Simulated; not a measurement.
# SnF3: a short molecular-dynamics run

What does SnF3 do over 20 steps of 1.5 fs under a Nosé-Hoover thermostat at 600 K? The cell is a distorted structure of 8 atoms, taken as it stands, without a relaxation.

All numbers below are computed with an electronic-structure code (DFT PBE, plane waves, PAW, scalar-relativistic, no spin polarisation).

## (1) The starting structure

The cell holds 8 atoms (F6Sn2): a = 5.687 Å, b = 5.934 Å, c = 5.849 Å, α = 61.22°, β = 59.18°, γ = 60.10°.

As a file:

```
CELL_PARAMETERS angstrom
0.09402 4.03439 4.00674
4.18982 -0.10081 4.20157
4.11642 4.15582 -0.02741
ATOMIC_POSITIONS crystal
Sn 0.95966 0.98372 0.07210
Sn 0.46736 0.53390 0.48453
F 0.70261 0.30862 0.25025
F 0.29153 0.69325 0.30009
F 0.22856 0.73535 0.72764
F 0.75391 0.23910 0.73299
F 0.26215 0.27861 0.74911
F 0.71196 0.76034 0.29984
```

## (2) Molecular dynamics

Contents of input.yaml:

```yaml
crystal:
  lattice:
    - [0.094022, 4.03439, 4.006739]
    - [4.189824, -0.100812, 4.201573]
    - [4.116421, 4.155821, -0.027409]
  atoms:
    - { symbol: Sn, position: [0.959664, 0.983724, 0.0721] }
    - { symbol: Sn, position: [0.467364, 0.533897, 0.48453] }
    - { symbol: F, position: [0.702613, 0.308624, 0.25025] }
    - { symbol: F, position: [0.291528, 0.693255, 0.300094] }
    - { symbol: F, position: [0.228562, 0.735351, 0.727636] }
    - { symbol: F, position: [0.753907, 0.239097, 0.732988] }
    - { symbol: F, position: [0.262148, 0.278609, 0.749108] }
    - { symbol: F, position: [0.711958, 0.760338, 0.299837] }
kpoints:
  mp_grid: { grid: [3, 3, 3] }
magnetization:
  spin_polarized: false
scf:
  occupations: { method: gaussian, width: 0.1 }
hamiltonian:
  pseudopotentials: { kind: paw }
  xc: pbe
basis:
  ecutwfc: 420
md:
  timestep: 1.5
  n_steps: 20
  ensemble: nvt_nose_hoover
  temperature: 600.0
  initial_velocities: maxwell_boltzmann
  seed: 514810
```

On the command line:

```bash
$ dft run input.yaml --threads 2 --pin off --max-ram 2560MiB --backend cpu --events-out ev --progress --plain --runs-dir out
```

Standard output:

```text
Warning: md: disabling space-group detection — thermal motion breaks the input geometry's symmetry, so no spatial operation reduces the k-mesh or symmetrises the density; time reversal is kept, so that k and −k are solved as one point where they differ and the mesh holds both, and exact exchange and, on two spinor components, a DFT+U term hold to it where the run has them: on two components no moment then forms, and a state that bears one, which a typed moment (crystal.atoms[].spin; refused beside efield: under a hybrid functional) reaches, can lie lower, under hf by electronvolts; crystal.symmetry.detect: false (a key that needs symmetry detection or time reversal refuses this as the deck is read) with time_reversal: false beside it drops time reversal too
Warning: RAYON_NUM_THREADS=2 ignored (pool sized by the plan → 2); use --threads N
Engine: dft, aarch64-unknown-linux-gnu
Pseudopotentials: kind: paw
Pseudopotential: Sn, paw, valence charge 14, recommended cutoff 420 eV (normal), Sn.paw
Pseudopotential: F, paw, valence charge 7, recommended cutoff 420 eV (normal), F.paw
Functional definition: PBE
  parameter kappa = 0.804
  parameter beta = 0.06672455060314922
  exchange = pbe_x(kappa = kappa, mu = beta*pi^2/3)
  correlation = pbe_c(beta = beta)
Crystal: 8 atoms, lattice volume = 140.027 Å³
Basis set: ecut = 420 eV, 2733 PW (Γ), exchange–correlation on 80×80×80 points (8 copies of the dense FFT grid, shifted against one another)
Bands: 43, of which v1, the nominal top of the filled ones, is band 35 counted from 1 (34 counted from 0)
Symmetry: 1 space group operations
k-points: 14 of 27 (time reversal used)
Non-local potential: Sn, projectors of the file, l = 0: 2, l = 1: 2, l = 2: 2, l = 3: 2
Non-local potential: F, projectors of the file, l = 0: 2, l = 1: 2, l = 2: 1
PAW form: soft (Blöchl's): semilocal exchange-correlation on the pseudo side does not see the compensation charge
PAW one-centre angular grid: Sn, 590 points (default); XC on 64 Gauss nodes
PAW one-centre angular grid: F, 110 points (default); XC on 64 Gauss nodes
Initial density: superposition of atomic densities (neutral atoms: chi_scale 0, normalization atom), corrected by the library's trained network
Initial wavefunctions: pseudopotential atomic-orbital guess
Functional: x = pbe(κ = 0.804, μ = 0.2195149727645171), c = pbe(β = 0.06672455060314922)
SCF iter   1: F=—  HF=-16893.914064 eV  |F-HF|=—  |Δ(HF+E_count)|=         —  Δρ=3.91e-3  dr2=9.08e-3  ethr=1.77e-3  ⟨swp⟩=6.8  Hψ=2865  notcnv=0
preconditioner: auto → Resta (q_TF=auto, 2.431 Å⁻¹)  ε∞=2.7  [insulator: Δε(μ)=3.308 eV  Ē_g=19.986 eV  σ=0.100 eV  W_gap=1.00  n_scr=26 (ndim 8)  ℏωp=26.3 eV  f_vac=0.317  D(μ)=0.00/eV (n_scr^D=0)  ε∞_Penn≈2.7]
SCF iter   2: F=—  HF=-16893.914227 eV  |F-HF|=—  |Δ(HF+E_count)|=   1.63e-4  Δρ=1.55e-3  dr2=1.19e-3  ethr=1.30e-5  ⟨swp⟩=2.1  Hψ=1144  notcnv=0  defer=1
SCF iter   3: F=—  HF=-16893.914973 eV  |F-HF|=—  |Δ(HF+E_count)|=   7.46e-4  Δρ=5.79e-4  dr2=2.30e-4  ethr=1.70e-6  ⟨swp⟩=2.1  Hψ=1031  notcnv=0  defer=1
SCF iter   4: F=—  HF=-16893.915111 eV  |F-HF|=—  |Δ(HF+E_count)|=   1.39e-4  Δρ=1.89e-4  dr2=3.33e-5  ethr=3.28e-7  ⟨swp⟩=2.0  Hψ=1046  notcnv=0  defer=1
SCF iter   5: F=—  HF=-16893.915333 eV  |F-HF|=—  |Δ(HF+E_count)|=   2.22e-4  Δρ=6.48e-5  dr2=4.72e-6  ethr=4.75e-8  ⟨swp⟩=2.0  Hψ=976  notcnv=0  defer=1
SCF iter   6: F=—  HF=-16893.915332 eV  |F-HF|=—  |Δ(HF+E_count)|=   9.95e-7  Δρ=2.32e-5  dr2=7.14e-7  ethr=6.74e-9  ⟨swp⟩=2.0  Hψ=976  notcnv=0  defer=1
SCF iter   7: F=—  HF=-16893.915332 eV  |F-HF|=—  |Δ(HF+E_count)|=   2.00e-7  Δρ=1.11e-5  dr2=1.20e-7  ethr=1.02e-9  ⟨swp⟩=2.0  Hψ=976  notcnv=0  defer=1
SCF iter   8: F=-16893.915332 eV  HF=-16893.915332 eV  |F-HF|=3.83e-9  |Δ(HF+E_count)|=   1.98e-8  Δρ=2.72e-6  dr2=7.89e-9  ethr=1.14e-11  ⟨swp⟩=4.0  Hψ=2928  notcnv=0
SCF 1 converged in 8 iterations: F = -16893.915332 eV  dr2 = 7.89e-9
md step     0: t =     0.00 fs  T =   600.0 K  F+E_penalty+E_count = -16893.91533249 eV  E_kin = 0.542892 eV  conserved = -16893.37244050 eV  (8 SCF iters)
[... 13 lines left out ...]
md step     1: t =     1.50 fs  T =  1708.2 K  F+E_penalty+E_count = -16894.97414215 eV  E_kin = 1.545597 eV  conserved = -16893.42838445 eV  (8 SCF iters)
[... 12 lines left out ...]
md step     2: t =     3.00 fs  T =  3394.1 K  F+E_penalty+E_count = -16896.55174156 eV  E_kin = 3.071011 eV  conserved = -16893.47800663 eV  (9 SCF iters)
[... 1 line left out ...]
md step     3: t =     4.50 fs  T =  4773.3 K  F+E_penalty+E_count = -16897.82004902 eV  E_kin = 4.319014 eV  conserved = -16893.48659914 eV  (9 SCF iters)
md step     4: t =     6.00 fs  T =  5510.7 K  F+E_penalty+E_count = -16898.50408487 eV  E_kin = 4.986165 eV  conserved = -16893.47465980 eV  (9 SCF iters)
md step     5: t =     7.50 fs  T =  5663.9 K  F+E_penalty+E_count = -16898.68002026 eV  E_kin = 5.124842 eV  conserved = -16893.46246194 eV  (8 SCF iters)
md step     6: t =     9.00 fs  T =  5386.8 K  F+E_penalty+E_count = -16898.48972682 eV  E_kin = 4.874077 eV  conserved = -16893.45539916 eV  (9 SCF iters)
md step     7: t =    10.50 fs  T =  4808.3 K  F+E_penalty+E_count = -16898.04047793 eV  E_kin = 4.350616 eV  conserved = -16893.45103107 eV  (8 SCF iters)
md step     8: t =    12.00 fs  T =  4045.2 K  F+E_penalty+E_count = -16897.42415067 eV  E_kin = 3.660210 eV  conserved = -16893.44450404 eV  (7 SCF iters)
md step     9: t =    13.50 fs  T =  3256.4 K  F+E_penalty+E_count = -16896.77346383 eV  E_kin = 2.946431 eV  conserved = -16893.43287030 eV  (9 SCF iters)
md step    10: t =    15.00 fs  T =  2660.2 K  F+E_penalty+E_count = -16896.28690036 eV  E_kin = 2.407039 eV  conserved = -16893.42011516 eV  (9 SCF iters)
md step    11: t =    16.50 fs  T =  2458.1 K  F+E_penalty+E_count = -16896.15966587 eV  E_kin = 2.224136 eV  conserved = -16893.41583729 eV  (7 SCF iters)
md step    12: t =    18.00 fs  T =  2700.7 K  F+E_penalty+E_count = -16896.45065518 eV  E_kin = 2.443670 eV  conserved = -16893.42419664 eV  (6 SCF iters)
md step    13: t =    19.50 fs  T =  3243.2 K  F+E_penalty+E_count = -16897.03130858 eV  E_kin = 2.934475 eV  conserved = -16893.43815313 eV  (6 SCF iters)
md step    14: t =    21.00 fs  T =  3849.7 K  F+E_penalty+E_count = -16897.68545793 eV  E_kin = 3.483275 eV  conserved = -16893.44839456 eV  (5 SCF iters)
md step    15: t =    22.50 fs  T =  4334.5 K  F+E_penalty+E_count = -16898.24356599 eV  E_kin = 3.921898 eV  conserved = -16893.45194661 eV  (5 SCF iters)
md step    16: t =    24.00 fs  T =  4618.0 K  F+E_penalty+E_count = -16898.63328054 eV  E_kin = 4.178476 eV  conserved = -16893.45090161 eV  (6 SCF iters)
md step    17: t =    25.50 fs  T =  4703.9 K  F+E_penalty+E_count = -16898.85543289 eV  E_kin = 4.256220 eV  conserved = -16893.44805187 eV  (6 SCF iters)
md step    18: t =    27.00 fs  T =  4635.0 K  F+E_penalty+E_count = -16898.94422826 eV  E_kin = 4.193825 eV  conserved = -16893.44504166 eV  (6 SCF iters)
md step    19: t =    28.50 fs  T =  4462.7 K  F+E_penalty+E_count = -16898.94114929 eV  E_kin = 4.037968 eV  conserved = -16893.44253890 eV  (6 SCF iters)
[... 12 lines left out ...]
md step    20: t =    30.00 fs  T =  4233.0 K  F+E_penalty+E_count = -16898.88301733 eV  E_kin = 3.830092 eV  conserved = -16893.44074958 eV  (9 SCF iters)
SCF converged after 9 iterations
Free energy (F): -16898.883017 eV
Harris-Foulkes:  -16898.883017 eV  (|F-HF|=2.69e-10)
Internal energy: -16898.883017 eV  (E = F + TS)
E sigma→0 (E₀):  -16898.883017 eV
Fermi energy:    5.052162 eV
--- Per-component energies (eV) ---
  E_band       = -625.379630
  E_kinetic    = 1620.199804
  E_local      = -7170.932010  (includes V_loc(G=0)·N_el)
  E_nonlocal   = 379.178221
  E_hartree    = 3235.091354
  E_xc         = -1242.162490
  E_vxc        = -803.816412  (∫ρ·V_xc dr)
  E_paw        = -9484.981635  (= ΣΔE_a)
  E_vpaw       = -1120.205341  (= ΣTr[D̂ρ^β])
  E_aug_tail   = 0.012371  (compensation charges beyond the density's cutoff)
  E_ewald      = -4235.288633
  E_smearing   = -0.000000  (= −TS)
  E_closure    = 0.000000  (closes the sum)
  Σ components = -16898.883017   (vs F -16898.883017, Δ=0.00e0)
--- Forces (eV/Å), atoms counted from 1 ---
  atom   1  Sn     0.16518348     0.65661517     1.70491956
  atom   2  Sn     0.74037022    -5.24692898    -1.09510455
  atom   3  F      0.79938749     0.77316618     0.16962331
  atom   4  F      1.38672510     0.92841728    -0.47481675
  atom   5  F     -2.67073288    -0.40799066    -0.15771907
  atom   6  F     -0.77985578     3.44675451     0.48696169
  atom   7  F     -0.13086827    -0.41693023     0.37032674
  atom   8  F      0.48980599     0.26691178    -1.00419967
  max |Σ_I F_I| component: 1.54e-5 eV/Å
--- MD trajectory: 20 steps, t = 0.0 → 30.0 fs ---
  final state: T = 4233.0 K   F+E_penalty+E_count = -16898.88301733 eV   E_kin = 3.830092 eV
  conserved energy: peak-to-peak 1.142e-1 eV (1.427e-2 eV/atom) over 30.0 fs
```

Run time: 2.4 min. Hardware: 2 threads of Arm Neoverse N1, shared host; peak memory 0.42 GiB.

## (3) Frames and traces

The trajectory, every 2 steps (energies from step 0); msd is the mean square displacement from the start, the centre of mass held:

```tsv
time (fs)	T (K)	potential energy change (meV/atom)	conserved energy change (meV/atom)	msd F (Å²)	msd Sn (Å²)
0.0	600	0.0	0.00	0.000	0.000
3.0	3394	-329.6	-13.20	0.002	0.000
6.0	5511	-573.6	-12.78	0.015	0.001
9.0	5387	-571.8	-10.37	0.042	0.002
12.0	4045	-438.6	-9.01	0.078	0.004
15.0	2660	-296.4	-5.96	0.111	0.008
18.0	2701	-316.9	-6.47	0.129	0.013
21.0	3850	-471.3	-9.49	0.133	0.021
24.0	4618	-589.7	-9.81	0.130	0.031
27.0	4635	-628.6	-9.08	0.128	0.043
30.0	4233	-621.0	-8.54	0.129	0.058
```

time (fs), T (K) and a bar:
```
      0.0        600 
      1.5       1708 #######
      3.0       3394 #################
      4.5       4773 #########################
      6.0       5511 #############################
      7.5       5664 ##############################
      9.0       5387 ############################
     10.5       4808 #########################
     12.0       4045 ####################
     13.5       3256 ################
     15.0       2660 ############
     16.5       2458 ###########
     18.0       2701 ############
     19.5       3243 ################
     21.0       3850 ###################
     22.5       4334 ######################
     24.0       4618 ########################
     25.5       4704 ########################
     27.0       4635 ########################
     28.5       4463 #######################
     30.0       4233 ######################
```

## (4) Positions and forces

Extended XYZ, with forces in eV/Å:

```xyz
8
Lattice="0.094 4.034 4.007 4.190 -0.101 4.202 4.116 4.156 -0.027" Properties=species:S:1:pos:R:3:forces:R:3 pbc="T T T" time_fs=3.0 T=3394 dE=-2.6364
Sn    4.505    4.073    7.972   -1.165   -1.752    3.610
Sn    4.282    3.854    4.105   -0.527   19.447   -1.609
F     2.388    3.831    4.122   -1.565    0.100    0.386
F     4.157    2.254    4.090   -1.310  -17.166   -0.034
F     6.088    3.898    3.979    4.522    0.233   -0.143
F     4.087    6.067    4.009    0.187   -1.030    0.303
F     4.275    4.166    2.206   -0.242    0.002   -1.384
F     4.493    4.043    6.009    0.101    0.166   -1.130
8
Lattice="0.094 4.034 4.007 4.190 -0.101 4.202 4.116 4.156 -0.027" Properties=species:S:1:pos:R:3:forces:R:3 pbc="T T T" time_fs=7.5 T=5664 dE=-4.7647
Sn    4.497    4.071    7.971   -0.760   -3.673    2.648
Sn    4.292    3.891    4.108   -2.065    3.832   -2.952
F     2.374    3.814    4.150   -0.392   -0.158    0.411
F     4.130    1.979    4.117   -0.401    1.567    0.224
F     6.112    3.940    3.968    3.598   -0.039   -0.193
F     4.085    6.063    4.018    0.056   -1.537    0.415
F     4.272    4.201    2.204   -0.264   -0.219   -1.140
F     4.503    4.046    5.955    0.229    0.227    0.586
8
Lattice="0.094 4.034 4.007 4.190 -0.101 4.202 4.116 4.156 -0.027" Properties=species:S:1:pos:R:3:forces:R:3 pbc="T T T" time_fs=12.0 T=4045 dE=-3.5088
Sn    4.489    4.062    7.974    0.680  -10.534    1.124
Sn    4.298    3.935    4.105   -1.619    1.498   -4.259
F     2.356    3.795    4.182    0.277   -0.309    0.402
F     4.099    1.719    4.145   -1.532   11.378    1.013
F     6.171    3.980    3.955    2.061   -0.212   -0.186
F     4.083    6.043    4.031   -0.082   -1.714    0.503
F     4.266    4.234    2.190   -0.234   -0.341   -1.115
F     4.515    4.051    5.908    0.449    0.234    2.519
8
Lattice="0.094 4.034 4.007 4.190 -0.101 4.202 4.116 4.156 -0.027" Properties=species:S:1:pos:R:3:forces:R:3 pbc="T T T" time_fs=15.0 T=2660 dE=-2.3716
Sn    4.484    4.048    7.977    2.153  -16.083   -0.086
Sn    4.300    3.965    4.099   -1.041    1.079   -4.729
F     2.345    3.782    4.205    0.443   -0.311    0.371
F     4.071    1.608    4.169   -2.861   17.127    1.910
F     6.222    4.005    3.946    1.084   -0.271   -0.164
F     4.081    6.021    4.042   -0.161   -1.396    0.512
F     4.262    4.253    2.174   -0.205   -0.357   -1.134
F     4.525    4.056    5.891    0.588    0.212    3.319
8
Lattice="0.094 4.034 4.007 4.190 -0.101 4.202 4.116 4.156 -0.027" Properties=species:S:1:pos:R:3:forces:R:3 pbc="T T T" time_fs=18.0 T=2701 dE=-2.5353
Sn    4.481    4.023    7.980    2.476  -15.266   -0.441
Sn    4.302    3.995    4.090   -0.492    0.431   -4.560
F     2.337    3.767    4.229    0.625   -0.261    0.338
F     4.031    1.574    4.201   -2.977   16.454    2.081
F     6.277    4.028    3.936    0.135   -0.357   -0.143
F     4.079    5.993    4.055   -0.239   -0.765    0.488
F     4.256    4.270    2.154   -0.179   -0.386   -1.014
F     4.537    4.061    5.889    0.651    0.150    3.252
8
Lattice="0.094 4.034 4.007 4.190 -0.101 4.202 4.116 4.156 -0.027" Properties=species:S:1:pos:R:3:forces:R:3 pbc="T T T" time_fs=22.5 T=4334 dE=-4.3282
Sn    4.479    3.967    7.983    0.821   -5.766    0.710
Sn    4.303    4.038    4.072    0.156   -1.328   -3.311
F     2.330    3.743    4.267    1.014   -0.072    0.303
F     3.950    1.654    4.262   -0.818    7.361    0.788
F     6.356    4.058    3.921   -1.228   -0.498   -0.134
F     4.073    5.947    4.078   -0.396    0.692    0.433
F     4.246    4.292    2.117   -0.147   -0.463   -0.523
F     4.561    4.070    5.912    0.599    0.075    1.734
8
Lattice="0.094 4.034 4.007 4.190 -0.101 4.202 4.116 4.156 -0.027" Properties=species:S:1:pos:R:3:forces:R:3 pbc="T T T" time_fs=27.0 T=4635 dE=-5.0289
Sn    4.479    3.905    7.988    0.061   -0.512    1.552
Sn    4.305    4.078    4.049    0.577   -3.839   -1.845
F     2.334    3.721    4.306    1.095    0.336    0.241
F     3.865    1.807    4.329    0.768    2.303   -0.179
F     6.420    4.082    3.905   -2.256   -0.497   -0.145
F     4.064    5.911    4.104   -0.628    2.525    0.434
F     4.235    4.308    2.076   -0.131   -0.468    0.052
F     4.589    4.080    5.950    0.514    0.152   -0.111
8
Lattice="0.094 4.034 4.007 4.190 -0.101 4.202 4.116 4.156 -0.027" Properties=species:S:1:pos:R:3:forces:R:3 pbc="T T T" time_fs=30.0 T=4233 dE=-4.9677
Sn    4.479    3.864    7.993    0.165    0.657    1.705
Sn    4.307    4.100    4.032    0.740   -5.247   -1.095
F     2.343    3.708    4.332    0.799    0.773    0.170
F     3.814    1.920    4.372    1.387    0.928   -0.475
F     6.448    4.095    3.894   -2.671   -0.408   -0.158
F     4.055    5.901    4.123   -0.780    3.447    0.487
F     4.227    4.315    2.050   -0.131   -0.417    0.370
F     4.610    4.087    5.975    0.490    0.267   -1.004
```

## (5) What came out

| quantity | value |
| --- | --- |
| length | 20 steps of 1.5 fs |
| temperature, first and last step | 600 and 4233 K |
| temperature, second half | mean 3809 K, from 2458 to 4704 K |
| potential energy, second half | -489 meV/atom from the start |
| largest change of the conserved energy | 14.27 meV/atom |
| mean square displacement, second half | F 0.128, Sn 0.029 Å² |

What this shows: Against a set 600 K the second half averages 3809 K, going from 2660 to 4233 K over that half; the potential energy of that half lies 489 meV/atom under the start, so the atoms have moved to lower-lying arrangements, and the energy set free heats the cell. The conserved energy strays from its start by at most 14.27 meV/atom, 3.3 % of the mean kinetic energy, fair for a step of 1.5 fs. The farthest move is 0.80 Å against a mean nearest distance of 1.9 Å: a large displacement, and the run is too short to tell whether atoms leave their places. 30 fs on 8 atoms is far too short and small for converged averages. The k-mesh is coarse for this cell.
